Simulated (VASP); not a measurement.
Here is a VASP 6.6.1 calculation.

INCAR

```
SYSTEM = AlN
ALGO = Normal ; DIPOL = 0.5 0.5 0.500
EDIFF = 1E-6 ; ENCUT = 520
GGA = PE ; IDIPOL = 3
ISIF = 2 ; ISMEAR = 0
IVDW = 12 ; LASPH = .True.
LCHARG = .False. ; LDIPOL = .True.
LREAL = .False. ; LWAVE = .False.
NBANDS = 11 ; NELM = 100
PREC = Accurate ; SIGMA = 0.02
```

Contents of KPOINTS:

```
k-points
0
Gamma
  9 9 1
  0 0 0
```

POSCAR

```
AlN
1.0
    3.1214342925      0.0000000000      0.0000000000
   -1.5607171463      2.7032413935      0.0000000000
    0.0000000000      0.0000000000     28.0000000000
Al N
1 1
Direct
    0.3333333333      0.6666666667      0.5000004022
    0.6666666667      0.3333333333      0.4999995978
```

Potentials or basis: VASP PAW PBE potentials, release 64 (Al, N).

Launch:

```console
$ cat potpaw_PBE.64/Al/POTCAR potpaw_PBE.64/N/POTCAR > POTCAR
$ mpirun -np 1 vasp_std > vasp.out
```

**Question.** Estimate the dispersion energy per atom.

**Answer.** -0.092 eV.

**Question.** What does it give for the band gap on the k mesh?

**Answer.** 2.92 eV, indirect (least direct gap 3.63 eV).

Run time: the PBE+D3(BJ) single point behind this (2 atoms in its input) took 52 s of wall time on one MPI rank of Intel Xeon Platinum 8488C (Sapphire Rapids). The host was shared with other jobs, which can slow a run.
